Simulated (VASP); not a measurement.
Wanted: the native input for a VASP 6.6.1 run.

- Task: single point
- Functional: r2SCAN
- Potentials or basis: VASP PAW PBE potentials, release 64 (Ge_d, Yb, Pd)
- Cutoff: 520 eV
- k mesh: 6 × 6 × 6
- Occupations: fermi-dirac, width 0.1 eV
- Spin: no spin polarisation
- Dipole correction: no
- Further INCAR settings: ALGO = Normal; EDIFF = 1e-06

Crystal: YbGe2Pd2.

```
Ge Yb Pd
1.0
     0.00000    4.10465    0.00000
     4.10465    0.00000    0.00000
     2.05233    2.05233   -5.08534
Ge Yb Pd
2 1 2
Cartesian
  2.0523 2.0523 -1.2713
  4.1047 4.1047 -3.8140
  0.0000 0.0000 0.0000
  2.0523 4.1047 -2.5427
  4.1047 2.0523 -2.5427
```

The cell was built by a generator and needn't be a form met in nature.

The input as run:

POSCAR

```
YbGe2Pd2
1.0
    0.0000000000      4.1046525600      0.0000000000
    4.1046525600      0.0000000000      0.0000000000
    2.0523262800      2.0523262800     -5.0853430100
Ge Yb Pd
2 1 2
Direct
    0.3750000000      0.3750000000      0.2500000000
    0.6250000000      0.6250000000      0.7500000000
    0.0000000000      0.0000000000      0.0000000000
    0.7500000000      0.2500000000      0.5000000000
    0.2500000000      0.7500000000      0.5000000000
```

INCAR.step1

```
PREC = Accurate ; ENCUT = 520
ISMEAR = -5 ; SIGMA = 0.1
LREAL = False ; LASPH = True
NELM = 100 ; LMAXMIX = 6
GGA = PE ; ALGO = Normal
EDIFF = 1E-4 ; LWAVE = True
LCHARG = False
```

INCAR.step2

```
PREC = Accurate ; ENCUT = 520
EDIFF = 1E-6 ; ISMEAR = -1
SIGMA = 0.1 ; LREAL = False
LASPH = True ; NELM = 100
ALGO = Normal ; ISIF = 2
LWAVE = False ; LCHARG = False
LMAXMIX = 6 ; METAGGA = R2SCAN
LMIXTAU = True ; LORBIT = 10
ISTART = 1
```

KPOINTS

```
Automatic mesh
0
Gamma
  6 6 6
```

Potentials or basis: VASP PAW PBE potentials, release 64 (Ge_d, Yb, Pd).

Launch:

```bash
$ cat potpaw_PBE.64/Ge_d/POTCAR potpaw_PBE.64/Yb/POTCAR potpaw_PBE.64/Pd/POTCAR > POTCAR
$ cp INCAR.step1 INCAR
$ mpirun -np 1 vasp_std > vasp.out
$ cp INCAR.step2 INCAR
$ mpirun -np 1 vasp_std > vasp.out
```

Results of the run:

```yaml
Pressure: 11.2 GPa
Largest_force: 1.522 eV/Å
Band_gap_on_the_k_mesh: none (metal or under the smearing width)
Valence_electrons_inside_the_program's_atomic_spheres: Ge 12.53; Yb 21.96; Pd 9.86
```

Caveat: the PAW data sets were made with another functional, which shifts forces and pressure a little; without U or exact exchange the f levels are misplaced, which can close gaps and shift moments and volumes; tetrahedron occupations give inexact forces and stress in metals.

Run time: 9.9 min on 1 thread of AMD EPYC 9R45 96-Core Processor (Zen 5) (shared host), peak memory 0.29 GiB.
